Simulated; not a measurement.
What DFT gives for LaSn2Au2

```
CELL_PARAMETERS angstrom
4.68932 0.02060 0.00926
0.02060 4.82836 -0.00744
0.02165 -0.01741 11.33406
ATOMIC_POSITIONS crystal
La 0.28961 0.27674 0.72450
La 0.78596 0.72697 0.24161
Au 0.21792 0.27272 0.12748
Au 0.70929 0.75265 0.88771
Au 0.72977 0.19021 0.50646
Au 0.23444 0.75537 0.51739
Sn 0.27210 0.23895 0.38941
Sn 0.70640 0.76824 0.62640
Sn 0.79440 0.26752 0.00290
Sn 0.22399 0.70669 0.98389
```

The numbers come from plane-wave PAW DFT: r2SCAN, no spin polarisation, 500 eV, 4×4×2 (shifted by 0, 0.5, 0.5 steps) k points, methfessel-paxton occupations (width 0.0845 eV). Nothing was relaxed.

Problem. Metal or insulator?

Solution. It is a metal, with about 4.7 states/eV a cell as the mean within 0.25 eV of the Fermi level, mostly Sn p (37 %) and La d (30 %).

Problem. Describe some of the short contacts.

Solution. Au–Sn at 2.44 Å: least valence density 0.60 e/Å³ and ELF 0.34 there. Sn–Sn at 2.95 Å: least valence density 0.26 e/Å³ and ELF 0.35 there. La–Au at 3.24 Å: least valence density 0.18 e/Å³ and ELF 0.15 there. Both are smooth PAW fields, read partly inside the augmentation spheres.

Problem. Is the cell too large or too small?

Solution. The pressure is 2.7 GPa (compression positive), so with the atoms held at these fractions the cell would first expand; the forces are large, so a full relaxation may end otherwise. The principal stresses -3.8, 3.4, 8.5 GPa differ, so its shape would change too.

Problem. Where is the largest force?

Solution. The largest is on Sn8: 3.79 eV/Å, components (1.74, -2.34, 2.42). It makes 148° with the line to a nearest neighbour, Au5 at 2.46 Å, pointing away from it.

Origin: a known structure type with other elements, at an estimated volume, so it need not be a known compound. Caveats: the k mesh is coarse if the cell is a metal; atoms or cell far from equilibrium; f levels without a U or exact exchange are poorly placed.

The run behind this (10 atoms in its input) needed 4 min of wall time on one thread (processor not recorded). The program was a development build.
